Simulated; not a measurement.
## LaP: pressure and energy above given cell against volume ratio

Results calculated with an electronic-structure code, not measured. Plane-wave density functional theory, PAW datasets, Gaussian smearing 0.05 eV: equation of state, the given cell scaled in volume with shape and atoms relaxed at each volume.

The cell before it is scaled or strained (space group Fm-3m, No. 225):
```
CELL_PARAMETERS angstrom
0.00000 3.03590 3.03590
3.03590 0.00000 3.03590
3.03590 3.03590 0.00000
ATOMIC_POSITIONS crystal
La 0.50000 0.50000 0.50000
P 0.00000 0.00000 0.00000
```

Settings of every row: paw set soft_2; functional r2SCAN; spin treatment none; moment partition spheres; spin axis none; wave cutoff 500 eV; k mesh 10x10x10; symmetry use detected.

Atom hubbard u: 0 on all atoms.

```
row  volume ratio  V (Å³/atom)  pressure (GPa)  energy above given cell (meV per atom)
  1          0.96       26.862               ?                                       ?
  2          0.98       27.422           1.594                                    2.75
  3             1       27.981          -0.002                                       0
  4          1.02       28.541          -1.449                                    2.57
  5          1.04       29.101          -2.761                                    9.95
  6          1.07        29.94          -4.497                                   29.08
```

Question: what pressure and energy above given cell should row 1 give?

Worked fit of pressure. Take u = (V_r/V)^(2/3) − 1 with V_r = 28.541 Å³ an atom, which is twice the finite (Eulerian) strain; such expansions in the strain, on which the Birch-Murnaghan equation of state is built, carry the rest volume and the bulk modulus. The shown rows have u = 0.02702, 0.0133, 0, -0.01287, -0.0314. Least squares give pressure = −1.4494 + 105.409 × u + 266.41 × u² GPa; a straight line predicts inner rows, each left out in turn, worse (root mean square 0.11 against 0.0017 GPa). The rows lie off it by 0.001, -0.002, 0.000, 0.001, 0.000. The pressure vanishes at u = 0.0133, or V = 27.98 Å³ an atom, and there the bulk modulus with shape and atoms relaxed is B = −V dP/dV = (2/3)(1 + u) dP/du = 76 GPa. The withheld row has u = 0.04125, so the fit gives −1.4494 + 105.409 × (0.04125) + 266.41 × (0.04125)² = 3.352 GPa.

The calculation gave 3.351 GPa. The fit lies 0.001 GPa (0.013 % of the column's range) above it, one unit of the last digit. This row lies beyond the range of the fit.

Worked fit of energy above given cell. Take u = (V_r/V)^(2/3) − 1 with V_r = 28.541 Å³ an atom, which is twice the finite (Eulerian) strain; such expansions in the strain, on which the Birch-Murnaghan equation of state is built, carry the rest volume and the bulk modulus. The shown rows have u = 0.02702, 0.0133, 0, -0.01287, -0.0314. Least squares give energy above given cell = 2.565 − 386.81 × u + 14571.3 × u² meV per atom; a straight line predicts inner rows, each left out in turn, worse (root mean square 5.9 against 0.0086 meV per atom). The rows lie off it by 0.00, 0.00, 0.00, -0.01, 0.00. Its lowest point lies at u = 0.0133, or V = 27.98 Å³ an atom, and the curvature there gives the bulk modulus with shape and atoms relaxed, B = (4/9)(1 + u)² E″(u)/V = 76.1 GPa. The withheld row has u = 0.04125, so the fit gives 2.565 − 386.81 × (0.04125) + 14571.3 × (0.04125)² = 11.40 meV per atom.

The calculation gave 11.35 meV per atom. The fit lies 0.05 meV per atom (0.17 % of the column's range) above it; its largest miss of a shown row is 0.01 meV per atom. This row lies beyond the range of the fit.

Time and hardware: 6 of the runs behind this (r2SCAN single point; inputs of 2 atoms) took 0.99 to 4.9 s of wall time each (median 1.1 s), on 2 threads of AMD EPYC 9R45 (Zen 5). Launch command: `dft run input.yaml --threads 2 --pin off --max-ram 3072MiB --backend cpu --events-out ev --progress --plain --runs-dir out`. The hosts were shared, so the times are rough. The program was a development build.
